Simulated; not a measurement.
CsFe$_{2}$As$_{2}$, a known structure type with other elements, at an estimated volume

```
Cs Fe As
1.0
     0.00000    3.94712    0.00000
     3.94712    0.00000    0.00000
     1.97356    1.97356   -7.18866
Cs Fe As
1 2 2
Direct
  0.00000 0.00000 0.00000
  0.75000 0.25000 0.50000
  0.25000 0.75000 0.50000
  0.37000 0.37000 0.26000
  0.63000 0.63000 0.74000
```

Level: PBE, no spin polarisation; 420 eV; 9×9×9 Γ-centred mesh; fermi-dirac occupations (width 0.1 eV); the program, fixed geometry.

**Question.** How is the charge shared?

**Answer.** Bader charges in e: Cs +0.66, Fe +0.27, As -0.60. In the mean Cs gives up most and As takes most.

**Question.** What happens at the Fermi level?

**Answer.** It is a metal, with about 8.5 states/eV a cell as the mean within 0.25 eV of the Fermi level, mostly Fe d (93 %).

**Question.** Describe some of the short contacts.

**Answer.** Fe–As at 2.62 Å: least valence density 0.33 e/Å³ and ELF 0.42 there. Fe–Fe at 2.79 Å: least valence density 0.23 e/Å³ and ELF 0.33 there. Cs–As at 3.36 Å: least valence density 0.12 e/Å³ and ELF 0.11 there. Both are smooth PAW fields, read partly inside the augmentation spheres.

**Question.** Which atom feels the largest force, and which way?

**Answer.** The largest is on As4 (and as large on other atoms): 4.23 eV/Å, components (0.00, 0.00, -4.23). It makes 49° with the line to a nearest neighbour, Fe2 at 2.62 Å.

Origin: a known structure type with other elements, at an estimated volume, so it need not be a known compound. Caveats: no spin polarisation, so a magnetic state may lie lower; atoms or cell far from equilibrium.

Timing: the run behind this (5 atoms in its input) took 71 s on one thread (processor not recorded). The program was a development build.
